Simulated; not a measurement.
The elements of this relaxed trial crystal are hidden behind letters.

```
lattice vectors (Å)
   4.0977    0.0000    0.0000
  -2.0489    3.5487    0.0000
   0.0000    0.0000    4.9908
fractional positions
X 0.0000 0.0000 0.0000
Z 0.3333 0.6667 0.5000
```

These are results of DFT PBE, scalar-relativistic, plane waves, PAW, not measurements. The final run on the 2-atom cell used 420 eV, a Γ-centred 18×18×12 mesh, 0.10 eV smearing and no spin polarisation.

| Property | Result |
| --- | --- |
| Space group | P-6m2 (No. 187) |
| Conventional cell | a = 4.098 Å, c = 4.991 Å |
| Volume per atom | 36.29 Å³ |
| Density | 4.80 g/cm³ |
| Formation energy | −0.12 eV/atom |
| Gap on the 18×18×12 mesh of the 2-atom cell | 0 eV (a metal) |

Energies are uncorrected and count from the elements' standard states at the same level.

**Question.** X is an s-block element of period 6 and Z is a p-block element of period 4. Which elements are they?

**Answer.** X = Ba, Z = Ge, so the formula is BaGe, here in the tungsten carbide type. Density times volume gives a mean mass of 4.80 × 36.29/1.6605 = 104.9 u per atom, and this set has 105.0 u. Among the elements that the hints allow, noble gases aside, only these give it. Ba is surrounded by 6 Ge at 3.44 Å and 6 Ba at 4.10 Å; Ge is surrounded by 6 Ba at 3.44 Å and 6 Ge at 4.10 Å.

Symmetry constrained the relaxation, so the result can be a saddle point.

Wall times with 2 atoms in the input, where recorded: PBE single point, 3 s; PBE cell relaxation (2 runs), 57 s to 3.3 min each. They ran on one thread of Arm Neoverse V2. Launch command: `dft run input.yaml --threads 1 --pin off --max-ram 2048MiB --backend cpu --events-out ev --progress --plain --runs-dir out`. The times give a sense of scale, and aren't a controlled comparison. The hosts were shared with other jobs. The program was a development build.
